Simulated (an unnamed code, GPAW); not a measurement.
# PdS₂ with PBE in single-zeta orbitals from a Python script

These are simulated results from GPAW 26.7.0, not measurements. The cell was built from a prototype and was relaxed with r2SCAN in plane waves (unnamed code). Not every such cell is a known phase. All runs are without spin polarisation.

It is cubic, Fm-3m (No. 225); a = 5.956 Å in the conventional setting, 17.61 Å³ an atom. Around Pd lie 8 S at 2.58 Å; around S lie 4 Pd at 2.58 Å.

The basis is minimal: single zeta, one radial function for each shell that the log's basis lists. It describes the filled bands fairly and the empty ones poorly.

run.py reads:

```python
import json
from ase import Atoms
from gpaw import GPAW, PW, FermiDirac

atoms = Atoms(['Pd', 'S', 'S'],
              cell=[[0.0, 2.977993, 2.977993], [2.977993, 0.0, 2.977993], [2.977993, 2.977993, -0.0]],
              scaled_positions=[[0.0, -0.0, -0.0], [0.25, 0.25, 0.25], [0.75, 0.75, 0.75]],
              pbc=True)
calc = GPAW(mode='lcao', basis='sz(dzp)', h=0.2, xc='PBE', kpts={'size': (6, 6, 6), 'gamma': True},
            occupations=FermiDirac(0.02), maxiter=100, legacy_gpaw=True, txt='gpaw.txt')
atoms.calc = calc
res = {'energy': atoms.get_potential_energy(force_consistent=True)}
res['electrons'] = calc.get_number_of_electrons()
res['k'] = calc.get_ibz_k_points().tolist()
res['levels'] = [calc.get_eigenvalues(kpt=i).tolist() for i in range(len(res['k']))]
points = [[0.0, 0.0, 0.0], [0.5, 0.0, 0.5], [0.625, 0.25, 0.625], [0.375, 0.375, 0.75], [0.5, 0.5, 0.5], [0.5, 0.25, 0.75], [0.1, 0.0, 0.1]]
bands = calc.fixed_density(kpts=points, symmetry='off', txt='bands.txt')
res['points'] = [bands.get_eigenvalues(kpt=i).tolist() for i in range(len(points))]
json.dump(res, open('results.json', 'w'))
print('free energy (eV):', round(res['energy'], 5))
```

Command: `python run.py`.

The log gpaw.txt, trimmed of paths, versions and times, then the last line on the terminal. An iter line gives the energy in eV and the logarithms of the changes of orbitals (plane waves alone) and density (c: converged):

```
___ ___ ___ _ _ _
 |   |   |_  | | | |

 | | | | | . | | | |

 |__ |  _|___|_____|  26.7.0
 |___|_|

Input parameters:
  basis: sz(dzp)
  h: 0.2
  kpts: {gamma: True,
         size: (6, 6, 6)}
  maxiter: 100
  mode: lcao
  occupations: {fixmagmom: False,
                name: fermi-dirac,
                width: 0.02}
  xc: PBE

System changes: positions, numbers, cell, pbc, initial_charges, initial_magmoms

Initialize ...

species:
  Pd:
    name:    Palladium
    Z:       46.0
    valence: 16
    core:    30
    charge:  0.0  # [|e|]
    compensation charges:
      type: gauss
      rc: 0.38  # [Å]
      lmax: 2
    cutoffs:
      filter: 2.38  # [Å]
      core: 2.28  # [Å]
    projectors
    | kind |    occ | energy [eV] | rcut [Å] |

    |------|--------|-------------|----------|

    |   5s |  0.000 |      -3.315 |    1.228 |

    |   4p |  6.000 |     -51.209 |    1.360 |

    |   5p |  0.000 |      -0.314 |    1.360 |

    |   4d | 10.000 |      -4.047 |    1.228 |

    |    s |        |      23.896 |    1.228 |

    |    d |        |      23.165 |    1.228 |

    LCAO basis set for Pd:
      Name: sz(dzp)
      Number of radial functions: 4
      Number of spherical harmonics: 12
        l=0, rc=10.0312 Bohr: 5s-sz confined orbital
        l=1, rc=3.5312 Bohr: 4p-sz confined orbital
        l=1, rc=16.0000 Bohr: 5p-sz confined orbital
        l=2, rc=6.2031 Bohr: 4d-sz confined orbital
      Number of RI-basis functions 0

  S:
    name:    Sulfur
    Z:       16.0
    valence: 6
    core:    10
    charge:  0.0  # [|e|]
    compensation charges:
      type: gauss
      rc: 0.24  # [Å]
      lmax: 2
    cutoffs:
      filter: 1.77  # [Å]
      core: 1.66  # [Å]
    projectors
    | kind |    occ | energy [eV] | rcut [Å] |

    |------|--------|-------------|----------|

    |   3s |  2.000 |     -17.254 |    0.974 |

    |   3p |  4.000 |      -7.008 |    0.979 |

    |    s |        |       9.957 |    0.974 |

    |    p |        |      20.203 |    0.979 |

    |    d |        |       0.000 |    0.900 |

    LCAO basis set for S:
      Name: sz(dzp)
      Number of radial functions: 2
      Number of spherical harmonics: 4
        l=0, rc=5.5156 Bohr: 3s-sz confined orbital
        l=1, rc=6.9375 Bohr: 3p-sz confined orbital
      Number of RI-basis functions 0

Reference energy: -158942.730513  # eV

Spin-paired calculation

Convergence criteria:
 Maximum [total energy] change in last 3 cyles: 0.0005 eV / valence electron
 Maximum integral of absolute [dens]ity change: 0.0001 electrons / valence electron
 Maximum integral of absolute [eigenst]ate change: 4e-08 eV^2 / valence electron
 Maximum number of scf [iter]ations: 100
 (Square brackets indicate name in SCF output, whereas a 'c' in
 the SCF output indicates the quantity has converged.)

Symmetries present (total): 48

  ( 1  0  0)  ( 1  0  0)  ( 1  0  0)  ( 1  0  0)  ( 1  0 -1)  ( 1  0 -1)
  ( 1  0 -1)  ( 1 -1  0)  ( 0  1  0)  ( 0  0  1)  ( 1  0  0)  ( 1 -1  0)
  ( 1 -1  0)  ( 1  0 -1)  ( 0  0  1)  ( 0  1  0)  ( 1 -1  0)  ( 1  0  0)

  ( 1  0 -1)  ( 1  0 -1)  ( 1 -1  0)  ( 1 -1  0)  ( 1 -1  0)  ( 1 -1  0)
  ( 0  1 -1)  ( 0  0 -1)  ( 1  0  0)  ( 1  0 -1)  ( 0 -1  1)  ( 0 -1  0)
  ( 0  0 -1)  ( 0  1 -1)  ( 1  0 -1)  ( 1  0  0)  ( 0 -1  0)  ( 0 -1  1)

  ( 0  1  0)  ( 0  1  0)  ( 0  1  0)  ( 0  1  0)  ( 0  1 -1)  ( 0  1 -1)
  ( 1  0  0)  ( 0  1 -1)  ( 0  0  1)  (-1  1  0)  ( 1  0 -1)  ( 0  1  0)
  ( 0  0  1)  (-1  1  0)  ( 1  0  0)  ( 0  1 -1)  ( 0  0 -1)  (-1  1  0)

  ( 0  1 -1)  ( 0  1 -1)  ( 0  0  1)  ( 0  0  1)  ( 0  0  1)  ( 0  0  1)
  ( 0  0 -1)  (-1  1  0)  ( 1  0  0)  ( 0  1  0)  ( 0 -1  1)  (-1  0  1)
  ( 1  0 -1)  ( 0  1  0)  ( 0  1  0)  ( 1  0  0)  (-1  0  1)  ( 0 -1  1)

  ( 0  0 -1)  ( 0  0 -1)  ( 0  0 -1)  ( 0  0 -1)  ( 0 -1  1)  ( 0 -1  1)
  ( 1  0 -1)  ( 0  1 -1)  ( 0 -1  0)  (-1  0  0)  ( 1 -1  0)  ( 0  0  1)
  ( 0  1 -1)  ( 1  0 -1)  (-1  0  0)  ( 0 -1  0)  ( 0 -1  0)  (-1  0  1)

  ( 0 -1  1)  ( 0 -1  1)  ( 0 -1  0)  ( 0 -1  0)  ( 0 -1  0)  ( 0 -1  0)
  ( 0 -1  0)  (-1  0  1)  ( 1 -1  0)  ( 0  0 -1)  ( 0 -1  1)  (-1  0  0)
  ( 1 -1  0)  ( 0  0  1)  ( 0 -1  1)  (-1  0  0)  ( 1 -1  0)  ( 0  0 -1)

  (-1  1  0)  (-1  1  0)  (-1  1  0)  (-1  1  0)  (-1  0  1)  (-1  0  1)
  ( 0  1  0)  ( 0  1 -1)  (-1  0  1)  (-1  0  0)  ( 0  0  1)  ( 0 -1  1)
  ( 0  1 -1)  ( 0  1  0)  (-1  0  0)  (-1  0  1)  ( 0 -1  1)  ( 0  0  1)

  (-1  0  1)  (-1  0  1)  (-1  0  0)  (-1  0  0)  (-1  0  0)  (-1  0  0)
  (-1  1  0)  (-1  0  0)  ( 0  0 -1)  ( 0 -1  0)  (-1  1  0)  (-1  0  1)
  (-1  0  0)  (-1  1  0)  ( 0 -1  0)  ( 0  0 -1)  (-1  0  1)  (-1  1  0)

216 k-points: 6 x 6 x 6 Monkhorst-Pack grid + [1/12,1/12,1/12]
16 k-points in the irreducible part of the Brillouin zone
       k-points in crystal coordinates                weights
   0:     0.00000000    0.00000000    0.00000000          1/216
   1:     0.16666667    0.16666667    0.00000000          6/216
   2:     0.16666667    0.16666667    0.16666667          8/216
   3:     0.33333333    0.16666667    0.16666667         12/216
   4:     0.33333333    0.33333333   -0.33333333         12/216
   5:     0.33333333    0.33333333    0.00000000          6/216
   6:     0.33333333    0.33333333    0.16666667         24/216
   7:     0.33333333    0.33333333    0.33333333          8/216
   8:     0.50000000    0.33333333   -0.33333333         24/216
   9:     0.50000000    0.33333333   -0.16666667         12/216
          ...
  15:     0.50000000    0.50000000    0.50000000          4/216

Wave functions: LCAO
  Diagonalizer: Serial LAPACK
  Atomic Correction: dense with blas
  Data-type: complex

Occupation numbers: Fermi-Dirac:
  width: 0.0200  # eV

Eigensolver
   LCAO using direct dense diagonalizer

Densities:
  Coarse grid: 16*16*16 grid
  Fine grid: 32*32*32 grid
  Total Charge: 0.000000

Density mixing:
  Method: separate
  Backend: msr1
  Linear mixing parameter: 0.05
  old densities: 10
  Width of damping distribution: 1.1
  Damping of long wavelength oscillations: 20

Hamiltonian:
  XC and Coulomb potentials evaluated on a 32*32*32 grid
  Using the PBE Exchange-Correlation functional
  Interpolation: tri-quintic (5. degree polynomial)
  Poisson solver: FastPoissonSolver using
    Stencil: 12*3+1=37 point O(h^6) finite-difference Laplacian
    FFT axes: [np.int64(0), np.int64(1), np.int64(2)]
    FST axes: []

XC parameters: PBE with 2 nearest neighbor stencil

Total number of cores used: 1

Number of atoms: 3
Number of atomic orbitals: 20
Number of bands in calculation: 20
Number of valence electrons: 28
Bands to converge: occupied
Positions:
   0 Pd     0.000000    0.000000    0.000000    ( 0.0000,  0.0000,  0.0000)
   1 S      1.488997    1.488997    1.488997    ( 0.0000,  0.0000,  0.0000)
   2 S      4.466990    4.466990    4.466990    ( 0.0000,  0.0000,  0.0000)

Unit cell:
           periodic     x           y           z      points  spacing
  1. axis:    yes    0.000000    2.977993    2.977993    16     0.2149
  2. axis:    yes    2.977993    0.000000    2.977993    16     0.2149
  3. axis:    yes    2.977993    2.977993   -0.000000    16     0.2149

  Lengths:   4.211518   4.211518   4.211518
  Angles:   60.000000  60.000000  60.000000

Effective grid spacing dv^(1/3) = 0.2345

iter:   1   -12.328629        c
iter:   2   -10.738158        c -1.07
iter:   3    -8.768129        c -1.19
iter:   4    -8.663109        c -1.45
iter:   5    -8.551367        c -1.75
iter:   6    -8.549106        c -2.83
iter:   7    -8.548891c       c -3.26
iter:   8    -8.548961c       c -3.32
iter:   9    -8.548943c       c -4.30c

Converged after 9 iterations.

Energy contributions relative to reference atoms: (reference = -158942.730513)

Kinetic:        -41.304766
Potential:      +35.614063
External:        +0.000000
XC:              -3.361552
Entropy (-ST):   -0.005937
Local:           +0.506280
SIC:             +0.000000
--------------------------
Free energy:     -8.551912
Extrapolated:    -8.548943

Showing only first 2 kpts
 Kpt  Band  Eigenvalues  Occupancy
  0    12      6.61331    2.00000
  0    13      7.56577    1.98727
  0    14      7.56577    1.98727
  0    15      7.56951    1.98467

  1    12      5.76852    2.00000
  1    13      7.64348    1.52442
  1    14      7.77421    0.00925
  1    15      7.77732    0.00793

Fermi level: 7.66678

No gap
No difference between direct/indirect transitions

free energy (eV): -8.55191
```

The gap in the log is over the mesh alone; results.json adds the listed points. PBE in single-zeta orbitals gives no gap (an overlap of 0.60 eV at the points read). On the same cell, plane-wave PBE (unnamed code, 8×8×8 k points and the special points) gives no gap (an overlap of 0.48 eV at the points read) and r2SCAN no gap (an overlap of 0.48 eV at the points read); on shared hosts these took about 2.3 and 6.5 core-seconds on the 3-atom cell.

The runs are scalar-relativistic, without spin-orbit coupling.
